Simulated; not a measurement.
Level of theory: DFT PBE, scalar-relativistic, plane waves, PAW. All cells share a 420 eV cutoff and Γ-centred k meshes spaced at most about 0.3 Å⁻¹ (about 0.25 or finer for metals, 2π included). No spin polarisation.

Each guess is relaxed in cell and atoms at zero pressure, on a coarse mesh first where it starts far from rest and then on a converged one. The steps can't lower the symmetry of the start, but it can rise. Energies are static (0 K, no zero-point motion).

Two unrelaxed guesses for MgZnTe3:

A.

```
CELL_PARAMETERS angstrom
5.24392 0.00000 0.00000
0.00000 5.24392 0.00000
0.00000 0.00000 5.24392
ATOMIC_POSITIONS crystal
Mg 0.00000 0.00000 0.00000
Zn 0.50000 0.50000 0.50000
Te 0.00000 0.50000 0.50000
Te 0.50000 0.50000 0.00000
Te 0.50000 0.00000 0.50000
```

B.

```
CELL_PARAMETERS angstrom
5.65415 0.00000 0.00000
0.00000 5.65415 0.00000
0.00000 0.00000 4.44467
ATOMIC_POSITIONS crystal
Mg 0.00000 0.00000 0.00000
Zn 0.50000 0.50000 0.00000
Te 0.50000 0.00000 0.50000
Te 0.00000 0.50000 0.50000
Te 0.50000 0.50000 0.50000
```

Question: Which guess leads to the lower structure, and by how much?

Answer: A ends lower, by 48 meV/atom. A: Pm-3m at 28.8 Å³/atom → Pm-3m (cubic perovskite type) at 30.4 Å³/atom; B: P4/mmm at 28.4 Å³/atom → P4/mmm at 35.6 Å³/atom. Counting Te atoms around Mg and Zn (those within 1.25 times the shortest such distance or 1.15 times the sum of covalent radii, 1.27 where that leaves under three; the shortest distance is added where it exceeds 1.18 times the sum of covalent radii), the end of A has Mg 12 from 3.8 Å, Zn 6 and the end of B has Mg 8 from 3.9 Å, Zn 2. The end of B holds Te–Te nets (shortest 2.95 Å); in the end of A the shortest Te–Te distance is 3.77 Å. End of A. Conventional cell: a = 5.335 Å. Mg has 12 Te at 3.77 Å; Zn is surrounded by 6 Te at 2.67 Å; Te is surrounded by 2 Zn at 2.67 Å, 4 Mg at 3.77 Å and 8 Te at 3.77 Å. End of B. Conventional cell: a = 5.897 Å, c = 5.121 Å. Mg has 8 Te at 3.90 Å and 4 Zn at 4.17 Å; Zn has 2 Te at 2.56 Å, 8 Te at 3.90 Å and 4 Mg at 4.17 Å; Te on a site of symmetry mmm has 2 Te at 2.95 Å, 4 Mg at 3.90 Å and 4 Zn at 3.90 Å; 1 more site not described.

Ends held by symmetry can be saddle points. Neither end is the lowest form computed: that has space group R32 (No. 155) and lies 0.47 eV/atom below the better end. Even the lowest of the cells shown lies +0.25 eV/atom against the elements. Spin–orbit coupling, which can matter for Te, is left out. Some candidate types were left out of the draw beforehand, so a known form may be missing.
